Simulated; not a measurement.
An input:

```yaml
crystal:
  lattice:
    - [-1.894063635, 1.894063635, 1.894063635]
    - [1.894063635, -1.894063635, 1.894063635]
    - [1.894063635, 1.894063635, -1.894063635]
  atoms:
    - { symbol: Sc, position: [0.0, 0.0, 0.0], spin: 0.299 }
hamiltonian:
  xc: r2scan
  pseudopotentials:
    kind: paw
    paw:
      Sc: "pseudopotentials/Sc.paw"
basis:
  ecutwfc: 500
  fft_grid_basis: typed
kpoints:
  mp_grid: { grid: [20, 20, 20], shift: [0, 0, 0] }
magnetization:
  spin_polarized: true
scf:
  occupations: { method: fermi_dirac, width: 0.05 }
output:
  stress: true
```

Output

```
Engine: dft, aarch64-unknown-linux-gnu
Pseudopotentials: kind: paw
Pseudopotential: Sc, paw, valence charge 11, recommended cutoff 500 eV (meta_gga) 
Functional definition: r2SCAN
  parameter k0 = 0.174
  parameter k1 = 0.065
  parameter a1 = 4.9479
  exchange = r2scan_x(k0 = k0, k1 = k1, a1 = a1)
  correlation = r2scan_c
Crystal: 1 atoms, lattice volume = 27.180 Å³
Basis set: ecut = 500 eV, 675 PW (Γ), exchange–correlation on 96×96×96 points (64 copies of the dense FFT grid, shifted against one another)
Bands: 10, of which v1, the nominal top of the filled ones, is band 6 counted from 1 (5 counted from 0)
Symmetry: 48 space group operations
Space group: Im-3m (ITA 229), of the structure as read, at distance tolerance 3.0e-5 Å
Magnetic group: BNS 229.140 (UNI 1642), of the structure as read, at distance tolerance 3.0e-5 Å
k-points: 256 of 8000
Non-local potential: Sc, projectors of the file, l = 0: 3, l = 1: 2, l = 2: 3, l = 3: 1
PAW form: soft (Blöchl's): semilocal exchange-correlation on the pseudo side does not see the compensation charge
PAW frozen core: Sc, regenerated for the run's functional (the file was generated under x = pbe(κ = 0.804, μ = 0.2195149727645171), c = pbe(β = 0.06672455060314922))
PAW one-centre angular grid: Sc, 590 points (default); XC on 160 Gauss nodes
Initial density: superposition of atomic densities (chi_scale 0.1, normalization cell)
Starting moments: Σ|m| = 0.299 μB on 1 of 1 site
Initial wavefunctions: pseudopotential atomic-orbital guess
Functional: x = r2scan, c = r2scan; τ floored in thin density (d = 2e-4 eV/Å³)
SCF iter   1: F=—  HF=-2140.557926 eV  |F-HF|=—  |Δ(HF+E_count)|=         —  Δρ=2.22e-2 (↑2.22e-2 ↓1.16e-2)  dr2=4.20e-1  dr2_τ=1.32e-3  dr2_m=8.63e-3  M=0.252 μB ∫|m|=0.252 μB  β_m=1.00  ethr=3.10e-3  ⟨swp⟩=4.2  Hψ=27023  notcnv=0
Mixer restart at iter 1: flushing history
spin=Collinear: Kerker preconditioning applied to the charge; magnetization (m = ρ↑ − ρ↓) channel mixes plain (no charge-response kernel on spin).
SCF iter   2: F=—  HF=-2140.540797 eV  |F-HF|=—  |Δ(HF+E_count)|=   1.71e-2  Δρ=1.24e-2 (↑1.24e-2 ↓1.16e-2)  dr2=2.27e-1  dr2_τ=2.53e-4  dr2_m=2.54e-4  M=0.297 μB ∫|m|=0.297 μB  β_m=0.30  ethr=3.10e-3  ⟨swp⟩=2.0  Hψ=11261  notcnv=0  defer=44  κ⁻¹=1.0e0(r=1)
SCF iter   3: F=—  HF=-2140.450668 eV  |F-HF|=—  |Δ(HF+E_count)|=         —  Δρ=8.39e-3 (↑8.29e-3 ↓8.39e-3)  dr2=1.94e-2  dr2_τ=3.60e-4  dr2_m=1.26e-2  M=0.339 μB ∫|m|=0.339 μB  β_m=0.64  ethr=2.06e-3  ⟨swp⟩=3.0  Hψ=9869  notcnv=0  defer=44
Mixer restart at iter 3: flushing history
SCF iter   4: F=—  HF=-2140.467658 eV  |F-HF|=—  |Δ(HF+E_count)|=   1.70e-2  Δρ=4.79e-3 (↑4.71e-3 ↓4.79e-3)  dr2=1.17e-2  dr2_τ=1.63e-4  dr2_m=2.74e-3  M=0.360 μB ∫|m|=0.360 μB  β_m=1.00  ethr=1.76e-4  ⟨swp⟩=2.0  Hψ=7119  notcnv=0  defer=44  κ⁻¹=1.0e0(r=1)
SCF iter   5: F=—  HF=-2140.477611 eV  |F-HF|=—  |Δ(HF+E_count)|=   9.95e-3  Δρ=1.69e-3 (↑1.69e-3 ↓1.68e-3)  dr2=2.53e-3  dr2_τ=3.42e-5  dr2_m=4.53e-5  M=0.411 μB ∫|m|=0.411 μB  β_m=1.00  ethr=1.06e-4  ⟨swp⟩=2.5  Hψ=7734  notcnv=0  defer=44  κ⁻¹=4.5e-2(r=2)
SCF iter   6: F=—  HF=-2140.480560 eV  |F-HF|=—  |Δ(HF+E_count)|=   2.95e-3  Δρ=6.34e-4 (↑6.34e-4 ↓4.96e-4)  dr2=1.62e-4  dr2_τ=5.58e-6  dr2_m=2.95e-5  M=0.472 μB ∫|m|=0.472 μB  β_m=1.00  ethr=2.30e-5  ⟨swp⟩=2.4  Hψ=8693  notcnv=0  defer=44  κ⁻¹=2.1e-3(r=3)
SCF iter   7: F=—  HF=-2140.480644 eV  |F-HF|=—  |Δ(HF+E_count)|=   8.37e-5  Δρ=4.67e-4 (↑4.67e-4 ↓3.41e-4)  dr2=7.90e-5  dr2_τ=2.25e-6  dr2_m=1.76e-5  M=0.492 μB ∫|m|=0.492 μB  β_m=1.00  ethr=1.48e-6  ⟨swp⟩=2.1  Hψ=6080  notcnv=0  defer=44  κ⁻¹=1.0e-3(r=4)
SCF iter   8: F=—  HF=-2140.480614 eV  |F-HF|=—  |Δ(HF+E_count)|=   2.97e-5  Δρ=9.11e-5 (↑9.11e-5 ↓7.99e-5)  dr2=2.54e-6  dr2_τ=4.71e-8  dr2_m=8.50e-7  M=0.529 μB ∫|m|=0.529 μB  β_m=1.00  ethr=7.18e-7  ⟨swp⟩=2.0  Hψ=8113  notcnv=0  defer=44  κ⁻¹=4.2e-5(r=5)
SCF iter   9: F=—  HF=-2140.480621 eV  |F-HF|=—  |Δ(HF+E_count)|=   6.22e-6  Δρ=8.10e-5 (↑7.53e-5 ↓8.10e-5)  dr2=4.77e-7  dr2_τ=6.94e-8  dr2_m=1.29e-6  M=0.526 μB ∫|m|=0.526 μB  β_m=1.00  ethr=2.31e-8  ⟨swp⟩=2.0  Hψ=7855  notcnv=0  defer=44  κ⁻¹=2.2e-5(r=6)
SCF iter  10: F=—  HF=-2140.480629 eV  |F-HF|=—  |Δ(HF+E_count)|=   7.91e-6  Δρ=5.34e-5 (↑5.34e-5 ↓4.75e-5)  dr2=2.05e-7  dr2_τ=2.81e-8  dr2_m=5.31e-7  M=0.521 μB ∫|m|=0.521 μB  β_m=1.00  ethr=4.34e-9  ⟨swp⟩=2.0  Hψ=7949  notcnv=0  defer=44  κ⁻¹=3.9e-6(r=7)
SCF iter  11: F=—  HF=-2140.480632 eV  |F-HF|=—  |Δ(HF+E_count)|=   3.79e-6  Δρ=2.98e-5 (↑2.98e-5 ↓2.21e-5)  dr2=1.81e-7  dr2_τ=7.59e-9  dr2_m=9.69e-8  M=0.517 μB ∫|m|=0.517 μB  β_m=1.00  ethr=1.86e-9  ⟨swp⟩=2.0  Hψ=8117  notcnv=0  defer=44  κ⁻¹=9.1e-7(r=8)
SCF iter  12: F=—  HF=-2140.480633 eV  |F-HF|=—  |Δ(HF+E_count)|=   5.29e-7  Δρ=8.37e-6 (↑8.37e-6 ↓6.76e-6)  dr2=3.28e-8  dr2_τ=7.39e-10  dr2_m=3.43e-9  M=0.514 μB ∫|m|=0.514 μB  β_m=1.00  ethr=1.65e-9  ⟨swp⟩=2.0  Hψ=8206  notcnv=0  defer=44  κ⁻¹=2.6e-7(r=8)
SCF iter  13: F=—  HF=-2140.480633 eV  |F-HF|=—  |Δ(HF+E_count)|=   1.55e-8  Δρ=3.41e-6 (↑2.93e-6 ↓3.41e-6)  dr2=3.48e-9  dr2_τ=3.46e-10  dr2_m=1.14e-10  M=0.514 μB ∫|m|=0.514 μB  β_m=1.00  ethr=2.98e-10  ⟨swp⟩=2.0  Hψ=8027  notcnv=0  defer=44  κ⁻¹=2.2e-7(r=8)
SCF iter  14: F=—  HF=-2140.480633 eV  |F-HF|=—  |Δ(HF+E_count)|=   2.84e-9  Δρ=1.94e-6 (↑1.94e-6 ↓1.49e-6)  dr2=4.32e-10  dr2_τ=5.35e-11  dr2_m=5.27e-10  M=0.514 μB ∫|m|=0.514 μB  β_m=1.00  ethr=3.16e-11  ⟨swp⟩=1.0  Hψ=15352  notcnv=0  κ⁻¹=6.9e-7(r=8)
SCF iter  15: F=—  HF=-2140.480633 eV  |F-HF|=—  |Δ(HF+E_count)|=   3.24e-9  Δρ=1.49e-6 (↑1.26e-6 ↓1.49e-6)  dr2=8.62e-11  dr2_τ=2.31e-11  dr2_m=4.23e-10  M=0.514 μB ∫|m|=0.514 μB  β_m=1.00  ethr=3.92e-12  ⟨swp⟩=2.0  Hψ=10070  notcnv=0  κ⁻¹=6.2e-7(r=8)
SCF iter  16: F=-2140.480633 eV  HF=-2140.480633 eV  |F-HF|=5.13e-10  |Δ(HF+E_count)|=   7.20e-9  Δρ=4.63e-7 (↑2.56e-7 ↓4.63e-7)  dr2=4.12e-11  dr2_τ=1.71e-12  dr2_m=2.60e-11  M=0.514 μB ∫|m|=0.514 μB  ethr=1.00e-12  ⟨swp⟩=2.0  Hψ=10069  notcnv=0
SCF 1 converged in 16 iterations: F = -2140.480633 eV  dr2 = 4.12e-11
this state was not tested for a lower state beside it, because the mixer in use, unlike msr1, does not test its closes by its own steps (another_mixer; see scf.mixing.algorithm and scf.lower_state_search)
SCF converged after 16 iterations
Magnetization: 0.5141 μB (5.7571 up, 5.2429 down)
Absolute magnetization: 0.5141 μB (∫|ρ↑−ρ↓|, with the PAW one-centre terms)
Spin contamination: 0.0006 ħ² per cell (⟨S²⟩ above its minimum at these occupations)
Per-site moments (μB) at R_I (Å): [(0.301095894466814, 1.3532534600427948)]
Free energy (F): -2140.480633 eV
Harris-Foulkes:  -2140.480633 eV  (|F-HF|=5.13e-10)
Internal energy: -2140.464918 eV  (E = F + TS)
E sigma→0 (E₀):  -2140.472776 eV
Entropy (-TS):   -0.015715 eV (-15.715 meV/atom)
Fermi energy:    8.316500 eV
--- Per-component energies (eV) ---
  E_band       = -194.437719
  E_kinetic    = 258.294869
  E_local      = -877.707891  (includes V_loc(G=0)·N_el)
  E_nonlocal   = 81.277665
  E_hartree    = 297.815383
  E_xc         = -99.335590
  E_vxc        = -140.337781  (∫ρ·V_xc dr)
  E_paw        = -963.634329  (= ΣΔE_a)
  E_vpaw       = -120.861234  (= ΣTr[D̂ρ^β])
  E_aug_tail   = 0.000005  (compensation charges beyond the density's cutoff)
  E_vtau       = 9.266111  (kinetic-family band-sum trace: ∫τ·v_τ [+ j·A + Jᵃ·Aᵃ] dr)
  E_ewald      = -836.936539
  E_core_change = -0.238492  (= ΣΔE_core)
  E_smearing   = -0.015715  (= −TS)
  E_closure    = -0.000000  (closes the sum)
  Σ components = -2140.480633   (vs F -2140.480633, Δ=0.00e0)
--- Stress (GPa, compression-positive) ---
       -3.854416       0.000000      -0.000000
        0.000000      -3.854416       0.000000
       -0.000000       0.000000      -3.854416
  P = ⅓ Tr σ = -3.8544 GPa (-38.544 kbar)
```

A run of the r2SCAN equation of state behind this needed 9.1 s on 2 threads of Arm Neoverse V1, with a peak memory of 0.38 GiB. Command: `dft run input.yaml --threads 2 --pin off --max-ram 6144MiB --backend cpu --events-out ev --progress --plain --runs-dir out`. The host was shared, and the program was a development build.
